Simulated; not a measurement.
# YMgGa: a short molecular-dynamics run

What does YMgGa do over 60 steps of 1 fs at constant energy, with velocities drawn for 600 K? The cell is a slab of 9 atoms, taken as it stands, without a relaxation.

Program: an electronic-structure code. Level of theory: DFT PBE, plane waves, PAW, scalar-relativistic, no spin polarisation. These are calculated values, not measurements.

## Step 1: The system as given

The cell holds 9 atoms (Ga3Mg3Y3): a = 4.356 Å, b = 7.102 Å, c = 17.228 Å, α = 90.00°, β = 90.00°, γ = 89.97°.

Structure file:

```cif
data_structure
_symmetry_space_group_name_H-M 'P 1'
_symmetry_Int_Tables_number 1
_cell_length_a 4.3555
_cell_length_b 7.1019
_cell_length_c 17.2277
_cell_angle_alpha 90.000
_cell_angle_beta 90.000
_cell_angle_gamma 89.965
_cell_volume 532.89
loop_
_atom_site_label
_atom_site_type_symbol
_atom_site_fract_x
_atom_site_fract_y
_atom_site_fract_z
_atom_site_occupancy
Y1 Y 0.53526 0.81001 0.25370 1
Y2 Y 0.48662 0.31742 0.19108 1
Y3 Y 0.54948 0.65347 0.01239 1
Ga1 Ga 0.95292 0.58239 0.15323 1
Ga2 Ga 0.01870 0.05519 0.28713 1
Ga3 Ga 0.48123 0.06164 0.05098 1
Mg1 Mg 0.98109 0.98374 0.13475 1
Mg2 Mg 0.08403 0.46058 0.28811 1
Mg3 Mg 0.06337 0.29287 0.04336 1
```

## Step 2: Dynamics

The input, input.yaml:

```yaml
crystal:
  lattice:
    - [4.355501, 0.0, 0.0]
    - [0.004337, -7.10186, 0.0]
    - [0.0, 0.0, 17.227739]
  atoms:
    - { symbol: "Y", position: [0.535264, 0.810014, 0.253696] }
    - { symbol: "Y", position: [0.486623, 0.317419, 0.191081] }
    - { symbol: "Y", position: [0.549477, 0.653473, 0.012393] }
    - { symbol: Ga, position: [0.952921, 0.582386, 0.153232] }
    - { symbol: Ga, position: [0.018696, 0.055188, 0.287128] }
    - { symbol: Ga, position: [0.481228, 0.061636, 0.050976] }
    - { symbol: Mg, position: [0.981086, 0.983737, 0.134745] }
    - { symbol: Mg, position: [0.084034, 0.460579, 0.288106] }
    - { symbol: Mg, position: [0.063372, 0.29287, 0.04336] }
kpoints:
  mp_grid: { grid: [3, 2, 1] }
magnetization:
  spin_polarized: false
scf:
  occupations: { method: cold, width: 0.15 }
hamiltonian:
  pseudopotentials: { kind: paw }
  xc: pbe
basis:
  ecutwfc: 420
md:
  timestep: 1.0
  n_steps: 60
  ensemble: nve
  temperature: 600.0
  initial_velocities: maxwell_boltzmann
  seed: 417335
```

On the command line:

```
$ dft run input.yaml --threads 2 --pin off --max-ram 2560MiB --backend cpu --events-out ev --progress --plain --runs-dir out
```

The program printed (excerpt; [...] marks lines left out):

```text
Warning: md: disabling space-group detection — thermal motion breaks the input geometry's symmetry, so no spatial operation reduces the k-mesh or symmetrises the density; time reversal is kept, so that k and −k are solved as one point where they differ and the mesh holds both, and exact [...]
Warning: RAYON_NUM_THREADS=2 ignored (pool sized by the plan → 2); use --threads N
[...]
Pseudopotentials: kind: paw
Pseudopotential: Y, paw, valence charge 11, recommended cutoff 420 eV (normal), Y.paw
Pseudopotential: Ga, paw, valence charge 13, recommended cutoff 420 eV (normal), Ga.paw
Pseudopotential: Mg, paw, valence charge 10, recommended cutoff 420 eV (normal), Mg.paw
Functional definition: PBE
[...]
Crystal: 9 atoms, lattice volume = 532.891 Å³
Basis set: ecut = 420 eV, 10405 PW (Γ), exchange–correlation on 60×96×240 points (8 copies of the dense FFT grid, shifted against one another)
Bands: 62, of which v1, the nominal top of the filled ones, is band 51 counted from 1 (50 counted from 0)
Symmetry: 1 space group operations
k-points: 4 of 6 (time reversal used)
[...]
SCF iter   1: F=—  HF=-28664.385155 eV  |F-HF|=—  |Δ(HF+E_count)|=         —  Δρ=2.91e-3  dr2=3.98e-1  ethr=1.77e-3  ⟨swp⟩=7.8  Hψ=1106  notcnv=0
[...]
md step     0: t =     0.00 fs  T =   600.0 K  F+E_penalty+E_count = -28664.36657208 eV  E_kin = 0.620448 eV  conserved = -28663.74612409 eV  (12 SCF iters)
[...]
md step     1: t =     1.00 fs  T =   605.9 K  F+E_penalty+E_count = -28664.37266349 eV  E_kin = 0.626540 eV  conserved = -28663.74612365 eV  (10 SCF iters)
[...]
SCF iter   7: F=—  HF=-28664.383330 eV  |F-HF|=—  |Δ(HF+E_count)|=   1.12e-8  S|Δr|=    0.00e0  Δρ=3.37e-6  dr2=1.85e-7  ethr=9.22e-10  ⟨swp⟩=2.0  Hψ=276  notcnv=0
```

## Step 3: The output, continued

Output, continued (excerpt; [...] marks lines left out):

```text
SCF iter   8: F=—  HF=-28664.383330 eV  |F-HF|=—  |Δ(HF+E_count)|=   1.24e-8  S|Δr|=    0.00e0  Δρ=1.77e-6  dr2=4.31e-8  ethr=1.82e-10  ⟨swp⟩=2.0  Hψ=307  notcnv=0
[...]
md step     2: t =     2.00 fs  T =   616.2 K  F+E_penalty+E_count = -28664.38333000 eV  E_kin = 0.637204 eV  conserved = -28663.74612622 eV  (10 SCF iters)
[...]
md step    16: t =    16.00 fs  T =  1119.5 K  F+E_penalty+E_count = -28664.90401349 eV  E_kin = 1.157607 eV  conserved = -28663.74640669 eV  (3 SCF iters)
[...]
md step    30: t =    30.00 fs  T =  1614.7 K  F+E_penalty+E_count = -28665.41635182 eV  E_kin = 1.669759 eV  conserved = -28663.74659296 eV  (8 SCF iters)
[...]
md step    44: t =    44.00 fs  T =  1564.0 K  F+E_penalty+E_count = -28665.36367523 eV  E_kin = 1.617332 eV  conserved = -28663.74634305 eV  (2 SCF iters)
[...]
Free energy (F): -28665.235721 eV
[...]
E sigma→0 (E₀):  -28665.245516 eV
Entropy (-TS):   0.029386 eV (3.265 meV/atom)
Fermi energy:    1.346604 eV
[...]
--- Forces (eV/Å), atoms counted from 1 ---
  atom   1  Y      0.13387876    -0.14617730    -0.44298546
  atom   2  Y     -0.14298440    -0.74849687     0.77423058
  atom   3  Y     -0.49019977    -0.87396819     0.89928755
  atom   4  Ga    -0.03267291     0.99171958    -0.05164225
  atom   5  Ga     0.16409792     0.60502392    -0.25233790
  atom   6  Ga    -0.45075582     0.36571429    -0.54382937
  atom   7  Mg    -0.22542359    -1.16702370    -0.26267979
  atom   8  Mg     0.11227036     0.08068653    -0.33243307
[...]
--- MD trajectory: 60 steps, t = 0.0 → 60.0 fs ---
  final state: T = 1440.4 K   F+E_penalty+E_count = -28665.23572115 eV   E_kin = 1.489452 eV
  conserved energy: peak-to-peak 4.759e-4 eV (5.288e-5 eV/atom) over 60.0 fs
```

It took 3.1 min on 2 threads of Arm Neoverse V2, shared host; peak memory 0.78 GiB.

## Step 4: What the atoms did

One step in 5; energies are changes from step 0; msd is the mean square displacement from the start, the centre of mass held:

```csv
time (fs),T (K),potential energy change (meV/atom),total energy change (meV/atom),msd Mg (Å²),msd Ga (Å²),msd Y (Å²)
0.0,600,0.0,0.00,0.000,0.000,0.000
5.0,673,-8.4,0.00,0.002,0.001,0.000
10.0,842,-27.9,-0.01,0.007,0.003,0.001
15.0,1071,-54.2,-0.03,0.020,0.006,0.002
20.0,1307,-81.2,-0.04,0.043,0.011,0.004
25.0,1499,-103.3,-0.05,0.078,0.017,0.007
30.0,1615,-116.6,-0.05,0.127,0.025,0.010
35.0,1647,-120.3,-0.04,0.190,0.035,0.014
40.0,1614,-116.6,-0.03,0.265,0.045,0.019
45.0,1550,-109.2,-0.02,0.348,0.057,0.025
50.0,1489,-102.1,-0.02,0.438,0.070,0.032
55.0,1451,-97.8,-0.01,0.530,0.084,0.039
60.0,1440,-96.6,-0.02,0.624,0.098,0.047
```

time (fs), T (K) and a bar:
```
      0.0        600 
      3.0        631 #
      5.0        673 ##
      8.0        765 #####
     10.0        842 #######
     13.0        976 ###########
     16.0       1119 ###############
     18.0       1215 ##################
     21.0       1350 ######################
     23.0       1430 ########################
     26.0       1529 ###########################
     29.0       1598 #############################
     31.0       1628 #############################
     34.0       1647 ##############################
     37.0       1640 ##############################
     39.0       1625 #############################
     42.0       1591 ############################
     44.0       1564 ############################
     47.0       1524 ##########################
     50.0       1489 #########################
     52.0       1470 #########################
     55.0       1451 ########################
     57.0       1444 ########################
     60.0       1440 ########################
```

## Step 5: Positions and forces

Extended XYZ, with forces in eV/Å:

```xyz
9
Lattice="4.356 0.000 0.000 0.004 -7.102 0.000 0.000 0.000 17.228" Properties=species:S:1:pos:R:3:forces:R:3 pbc="T T T" time_fs=8.0 T=765 dE=-0.1707
Y     2.317   -5.730    4.386   -0.630    0.463   -0.269
Y     2.121   -2.246    3.291    1.220    1.277   -0.820
Y     2.386   -4.629    0.198   -0.046   -0.165    0.999
Ga    4.172   -4.138    2.657    0.584   -0.979   -1.352
Ga    0.053   -0.405    4.955    0.349   -0.814    0.201
Ga    2.139   -0.477    0.880    0.606    0.549   -0.221
Mg    4.311   -6.926    2.332    0.248    0.681   -0.377
Mg    0.375   -3.281    4.946   -1.351   -0.207    2.422
Mg    0.244   -2.133    0.683   -0.980   -0.805   -0.585
9
Lattice="4.356 0.000 0.000 0.004 -7.102 0.000 0.000 0.000 17.228" Properties=species:S:1:pos:R:3:forces:R:3 pbc="T T T" time_fs=15.0 T=1071 dE=-0.4875
Y     2.298   -5.707    4.397   -0.507    0.283   -0.249
Y     2.129   -2.231    3.285    0.979    1.046   -0.606
Y     2.376   -4.619    0.190   -0.110   -0.259    1.008
Ga    4.193   -4.147    2.662    0.541   -0.751   -1.256
Ga    0.031   -0.423    4.964    0.331   -0.648    0.142
Ga    2.180   -0.507    0.880    0.311    0.453   -0.310
Mg    4.345   -6.858    2.333    0.214    0.327   -0.506
Mg    0.353   -3.295    4.981   -1.178   -0.081    2.143
Mg    0.193   -2.196    0.614   -0.582   -0.369   -0.365
9
Lattice="4.356 0.000 0.000 0.004 -7.102 0.000 0.000 0.000 17.228" Properties=species:S:1:pos:R:3:forces:R:3 pbc="T T T" time_fs=22.0 T=1391 dE=-0.8186
Y     2.276   -5.682    4.407   -0.371    0.113   -0.235
Y     2.141   -2.211    3.276    0.622    0.672   -0.253
Y     2.366   -4.610    0.188   -0.203   -0.389    0.999
Ga    4.218   -4.161    2.659    0.507   -0.366   -0.995
Ga    0.010   -0.445    4.973    0.292   -0.422    0.064
Ga    2.224   -0.535    0.878    0.068    0.401   -0.413
Mg    4.383   -6.784    2.325    0.159   -0.065   -0.577
Mg    0.309   -3.310    5.057   -0.891    0.041    1.588
Mg    0.132   -2.267    0.538   -0.183    0.014   -0.176
9
Lattice="4.356 0.000 0.000 0.004 -7.102 0.000 0.000 0.000 17.228" Properties=species:S:1:pos:R:3:forces:R:3 pbc="T T T" time_fs=30.0 T=1615 dE=-1.0498
Y     2.249   -5.654    4.417   -0.190   -0.034   -0.245
Y     2.159   -2.184    3.264    0.261    0.209    0.159
Y     2.354   -4.603    0.191   -0.327   -0.582    0.994
Ga    4.250   -4.180    2.647    0.405    0.193   -0.639
Ga   -0.010   -0.474    4.985    0.231   -0.127   -0.049
Ga    2.274   -0.563    0.872   -0.129    0.391   -0.498
Mg    4.431   -6.702    2.302    0.079   -0.578   -0.617
Mg    0.237   -3.326    5.180   -0.549    0.132    0.884
Mg    0.058   -2.347    0.448    0.220    0.396    0.011
9
Lattice="4.356 0.000 0.000 0.004 -7.102 0.000 0.000 0.000 17.228" Properties=species:S:1:pos:R:3:forces:R:3 pbc="T T T" time_fs=38.0 T=1633 dE=-1.0687
Y     2.221   -5.626    4.426   -0.002   -0.097   -0.288
Y     2.179   -2.155    3.254    0.034   -0.183    0.481
Y     2.339   -4.600    0.202   -0.457   -0.784    0.994
Ga    4.286   -4.197    2.630    0.231    0.749   -0.346
Ga   -0.029   -0.504    4.996    0.176    0.141   -0.161
Ga    2.323   -0.587    0.861   -0.259    0.406   -0.527
Mg    4.480   -6.634    2.263   -0.006   -1.098   -0.629
Mg    0.152   -3.338    5.327   -0.275    0.157    0.325
Mg   -0.011   -2.418    0.357    0.558    0.709    0.150
9
Lattice="4.356 0.000 0.000 0.004 -7.102 0.000 0.000 0.000 17.228" Properties=species:S:1:pos:R:3:forces:R:3 pbc="T T T" time_fs=45.0 T=1550 dE=-0.9831
Y     2.196   -5.601    4.431    0.102   -0.104   -0.340
Y     2.197   -2.130    3.247   -0.073   -0.447    0.669
Y     2.323   -4.602    0.217   -0.550   -0.917    0.983
Ga    4.320   -4.206    2.612    0.093    1.093   -0.172
Ga   -0.044   -0.529    5.005    0.154    0.328   -0.222
Ga    2.364   -0.605    0.848   -0.333    0.420   -0.535
Mg    4.523   -6.598    2.216   -0.076   -1.403   -0.595
Mg    0.071   -3.347    5.463   -0.098    0.142    0.000
Mg   -0.060   -2.465    0.281    0.782    0.887    0.212
9
Lattice="4.356 0.000 0.000 0.004 -7.102 0.000 0.000 0.000 17.228" Properties=species:S:1:pos:R:3:forces:R:3 pbc="T T T" time_fs=52.0 T=1470 dE=-0.9001
Y     2.171   -5.578    4.435    0.140   -0.112   -0.398
Y     2.215   -2.109    3.244   -0.124   -0.632    0.767
Y     2.304   -4.609    0.237   -0.578   -0.963    0.957
Ga    4.354   -4.209    2.593    0.007    1.189   -0.076
Ga   -0.058   -0.552    5.012    0.151    0.477   -0.249
Ga    2.404   -0.621    0.832   -0.391    0.416   -0.540
Mg    4.565   -6.588    2.158   -0.144   -1.444   -0.488
Mg   -0.012   -3.352    5.599    0.025    0.114   -0.201
Mg   -0.094   -2.495    0.209    0.913    0.955    0.228
9
Lattice="4.356 0.000 0.000 0.004 -7.102 0.000 0.000 0.000 17.228" Properties=species:S:1:pos:R:3:forces:R:3 pbc="T T T" time_fs=60.0 T=1440 dE=-0.8691
Y     2.144   -5.551    4.437    0.134   -0.146   -0.443
Y     2.234   -2.088    3.245   -0.143   -0.748    0.774
Y     2.280   -4.622    0.266   -0.490   -0.874    0.899
Ga    4.392   -4.202    2.571   -0.033    0.992   -0.052
Ga   -0.073   -0.574    5.018    0.164    0.605   -0.252
Ga    2.445   -0.635    0.809   -0.451    0.366   -0.544
Mg    4.609   -6.610    2.080   -0.225   -1.167   -0.263
Mg   -0.107   -3.355    5.749    0.112    0.081   -0.332
Mg   -0.111   -2.507    0.132    0.932    0.893    0.212
```

## Step 6: Results

```
                             quantity                             value
                               length                  60 steps of 1 fs
     temperature, first and last step                    600 and 1440 K
             temperature, second half  mean 1547 K, from 1440 to 1647 K
        potential energy, second half      -109 meV/atom from the start
   largest change of the total energy                     0.05 meV/atom
mean square displacement, second half    Mg 0.358, Ga 0.059, Y 0.026 Å²
```

What this shows: The temperature starts at 600 K and averages 1547 K in the second half, where it ranges from 1440 to 1647 K; the start was no minimum (force components up to 2.3 eV/Å), and the potential energy that it sheds (109 meV/atom) turns into motion. The total energy strays from its start by at most 0.05 meV/atom, under 0.1 % of the mean kinetic energy, so a step of 1 fs is short enough over this time. The farthest move is 0.92 Å against a mean nearest distance of 2.6 Å: a large displacement, and the run is too short to tell whether atoms leave their places. 60 fs on 9 atoms is far too short and small for converged averages.
